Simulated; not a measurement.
The calculation used DFT PBE, scalar-relativistic, plane waves, PAW. Settings: cutoff 420 eV, Γ-centred meshes spaced at most about 0.3 Å⁻¹, and about 0.25 Å⁻¹ or finer for metals (2π included), Gaussian smearing. No spin polarisation in the final relaxations.

All energies are static (0 K, no zero-point motion). All come from trial cells, and lower structures may exist.

Question: Order these relaxed structures of BaPb3 by energy, lowest first, with the energy over the lowest of them.
A.

```cif
data_structure
_symmetry_space_group_name_H-M 'P-6m2'
_symmetry_Int_Tables_number 187
_cell_length_a 3.8885
_cell_length_b 3.8885
_cell_length_c 11.0654
_cell_angle_alpha 90.000
_cell_angle_beta 90.000
_cell_angle_gamma 120.000
_cell_volume 144.90
loop_
_atom_site_label
_atom_site_type_symbol
_atom_site_symmetry_multiplicity
_atom_site_Wyckoff_symbol
_atom_site_fract_x
_atom_site_fract_y
_atom_site_fract_z
_atom_site_occupancy
Ba1 Ba 1 b 0.00000 0.00000 0.50000 1
Pb1 Pb 2 h 0.33333 0.66667 0.76559 1
Pb2 Pb 1 a 0.00000 0.00000 0.00000 1
```

B.

```cif
data_structure
_symmetry_space_group_name_H-M 'P6/mmm'
_symmetry_Int_Tables_number 191
_cell_length_a 6.6836
_cell_length_b 6.6836
_cell_length_c 3.6087
_cell_angle_alpha 90.000
_cell_angle_beta 90.000
_cell_angle_gamma 120.000
_cell_volume 139.60
loop_
_atom_site_label
_atom_site_type_symbol
_atom_site_symmetry_multiplicity
_atom_site_Wyckoff_symbol
_atom_site_fract_x
_atom_site_fract_y
_atom_site_fract_z
_atom_site_occupancy
Ba1 Ba 1 a 0.00000 0.00000 0.00000 1
Pb1 Pb 3 g 0.50000 0.00000 0.50000 1
```

C.

```cif
data_structure
_symmetry_space_group_name_H-M 'P6/mmm'
_symmetry_Int_Tables_number 191
_cell_length_a 7.0299
_cell_length_b 7.0299
_cell_length_c 3.4707
_cell_angle_alpha 90.000
_cell_angle_beta 90.000
_cell_angle_gamma 120.000
_cell_volume 148.54
loop_
_atom_site_label
_atom_site_type_symbol
_atom_site_symmetry_multiplicity
_atom_site_Wyckoff_symbol
_atom_site_fract_x
_atom_site_fract_y
_atom_site_fract_z
_atom_site_occupancy
Ba1 Ba 1 b 0.00000 0.00000 0.50000 1
Pb1 Pb 3 g 0.50000 0.00000 0.50000 1
```

D.

```cif
data_structure
_symmetry_space_group_name_H-M 'Im-3m'
_symmetry_Int_Tables_number 229
_cell_length_a 6.8314
_cell_length_b 6.8314
_cell_length_c 6.8314
_cell_angle_alpha 90.000
_cell_angle_beta 90.000
_cell_angle_gamma 90.000
_cell_volume 318.81
loop_
_atom_site_label
_atom_site_type_symbol
_atom_site_symmetry_multiplicity
_atom_site_Wyckoff_symbol
_atom_site_fract_x
_atom_site_fract_y
_atom_site_fract_z
_atom_site_occupancy
Ba1 Ba 2 a 0.00000 0.00000 0.00000 1
Pb1 Pb 6 b 0.50000 0.00000 0.00000 1
```

Answer: B (0 meV/atom), A (230 meV/atom), C (274 meV/atom), D (296 meV/atom). Forms: B P6/mmm; A P-6m2; C P6/mmm; D Im-3m. Counting all near atoms (those within 1.25 times the shortest distance at each site; a plus sign parts nearer from farther groups; a slash parts the counts of unlike sites): B has Ba 14, Pb 10; A has Ba 12, Pb 12/6+6; C has Ba 8, Pb 8; D has Ba 6, Pb 6.

These runs have no spin–orbit coupling, which can matter for Pb. Cells relaxed within their symmetry can be saddle points. Some structure types and database cells were kept out of the candidates from the start, so a known form may be missing.

Time and hardware: 4 of the runs behind this (PBE cell relaxation; inputs of 4 atoms) took 32 s to 2.5 min of wall time each, on one thread of Intel Xeon Platinum 8488C (Sapphire Rapids). Launch command: `dft run input.yaml --threads 1 --pin off --max-ram 2560MiB --backend cpu --events-out ev --progress --plain --runs-dir out`. The hosts were shared with other jobs. The program was a development build.
